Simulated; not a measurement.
Computed with DFT PBE, scalar-relativistic, plane waves, PAW. Several structures of LaF₄ were relaxed, and the powder pattern of one of them was computed from 10° to 70° in 2θ (λ = 1.5406 Å; lines under 1 % are left out).

Cu Kα1 powder pattern (kinematic, no thermal factors).
2θ (°) (relative intensity): 17.67 (90), 24.92 (11), 26.00 (100), 30.71 (63), 35.79 (39), 36.45 (42), 42.65 (23), 44.10 (6), 44.55 (54), 46.50 (15), 50.02 (4), 51.12 (7), 51.81 (34), 52.00 (16), 53.47 (25), 54.52 (3), 54.88 (4), 56.85 (18), 61.17 (8), 63.02 (5), 63.97 (7), 64.56 (17), 68.29 (7), 68.70 (5)

Problem. Which structure gives it?
1.

```
La F
1.0
    -2.80454    2.80454    2.80454
     2.80454   -2.80454    2.80454
     2.80454    2.80454   -2.80454
La F
1 4
Direct
  0.00000 0.00000 0.00000
  0.50000 0.50000 0.50000
  0.50000 0.00000 0.00000
  0.00000 0.00000 0.50000
  0.00000 0.50000 0.00000
```

2.

```
La F
1.0
    -2.33840    2.33840    3.32478
     2.33840   -2.33840    3.32478
     2.33840    2.33840   -3.32478
La F
1 4
Cartesian
  0.0000 0.0000 0.0000
  0.0000 2.3384 1.6624
  2.3384 0.0000 1.6624
  0.0000 0.0000 2.2011
  0.0000 0.0000 4.4485
```

3.

```
La F
1.0
     0.00000    3.57068    5.01432
     2.11840    0.00000    5.01432
     2.11840    3.57068    0.00000
La F
1 4
Direct
  0.50000 0.50000 0.50000
  0.00000 0.50000 0.50000
  0.50000 0.00000 0.00000
  0.83602 0.16398 0.83602
  0.16398 0.83602 0.16398
```

4.

```
La F
1.0
    -2.81541    2.81541    2.01588
     2.81541   -2.81541    2.01588
     2.81541    2.81541   -2.01588
La F
1 4
Cartesian
  0.0000 0.0000 0.0000
  1.2302 2.1916 0.0000
  3.4392 1.2302 0.0000
  1.5852 0.6238 2.0159
  -0.6238 1.5852 2.0159
```

Solution. 3. Its strongest line, at 2θ = 26.00°, has d = λ/(2 sin θ) = 3.425 Å and is the (1 1 1) reflection of the conventional Fmmm cell with a = 4.237 Å, b = 7.141 Å, c = 10.029 Å. The others have their strongest lines at 22.4° (1); 23.2° (2); 42.3° (4).

The cells needn't be stable.
